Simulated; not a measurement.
Method: DFT PBE, scalar-relativistic, plane waves, PAW. All cells share a 420 eV cutoff and Γ-centred k meshes spaced about 0.3 Å⁻¹ or finer (0.25 for metals, 2π included). No spin polarisation.

Relaxed structures of Si₅P₂, with energies over the first row. Coordination counts Si atoms around P (those within 1.25 times the shortest such distance or 1.15 times the sum of covalent radii; a plus sign parts nearer from farther groups).

| # | form | sites | V (Å³/atom) | coordination | ΔE (meV/atom) |
| --- | --- | --- | --- | --- | --- |
| 1 | R-3m | Si 6c, 6c, 3a; P 6c | 19.1 | P 1+3 | 0 |
| 2 | P-3m1 | Si 2d, 2c, 1a; P 2d | 19.2 | P 4 | 7 |
| 3 | Cmm2 | Si 2b, 4d, 4c; P 4e | 19.8 | P 3 | 57 |

A further structure, relaxed alike:

```yaml
crystal:
  lattice:
    - [3.68645, 0.00000, 0.00000]
    - [-1.84323, 3.19256, 0.00000]
    - [0.00000, 0.00000, 26.48052]
  atoms:
    - { symbol: Si, position: [0.66667, 0.33333, 0.89479] }
    - { symbol: Si, position: [0.33333, 0.66667, 0.10521] }
    - { symbol: Si, position: [0.33333, 0.66667, 0.01639] }
    - { symbol: Si, position: [0.66667, 0.33333, 0.98361] }
    - { symbol: Si, position: [0.66667, 0.33333, 0.33379] }
    - { symbol: Si, position: [0.00000, 0.00000, 0.45542] }
    - { symbol: Si, position: [0.66667, 0.33333, 0.42262] }
    - { symbol: Si, position: [0.33333, 0.66667, 0.66621] }
    - { symbol: Si, position: [0.00000, 0.00000, 0.54458] }
    - { symbol: Si, position: [0.33333, 0.66667, 0.57738] }
    - { symbol: P, position: [0.00000, 0.00000, 0.85859] }
    - { symbol: P, position: [0.00000, 0.00000, 0.14141] }
    - { symbol: P, position: [0.33333, 0.66667, 0.29754] }
    - { symbol: P, position: [0.66667, 0.33333, 0.70246] }
```

**Question.** Place it among the others.

**Answer.** It is the lowest, 44 meV/atom below row 1, with space group P-3m1 (No. 164) and 22.3 Å³/atom. Counting Si atoms around P, this cell has P 3 and row 1 has P 1+3. This cell and row 1 both hold Si–Si nets. Around Si on its first site lie 3 P at 2.33 Å and 1 Si at 2.35 Å; Si on its second site is surrounded by 4 Si at 2.30–2.35 Å; around Si on its third site lie 3 P at 2.33 Å and 1 Si at 2.35 Å; around P on its first site lie 3 Si at 2.33 Å; 3 more sites not described.

The k mesh leaves some 4 meV/atom of noise in the energy of each metallic cell. Weakly bound directions are ill-defined at this level, which has no dispersion term (P-3m1 at 22.3 Å³/atom), and this can change margins and order among such cells. With atoms moved at random, row 2 and the further cell came back. Row 1 and row 3 had no clear such test and can be saddle points. Some structure types and database cells were kept out of the candidates from the start, so a known form may be missing.

Wall time of the runs, where recorded: PBE cell relaxation (4 runs, 7 to 14 atoms), 82 s to 4.9 min each on one thread; PBE phonon run, 27 min on 3 threads. They ran on Intel Xeon at 2.5 GHz (Skylake/Cascade Lake). Launch command of the longest: `dft run input.yaml --threads 3 --pin off --max-ram 7680MiB --backend cpu --events-out ev --progress --plain --runs-dir out`. Each time covers all that its run computed. The hosts were shared, so the times are rough. The program was a development build.
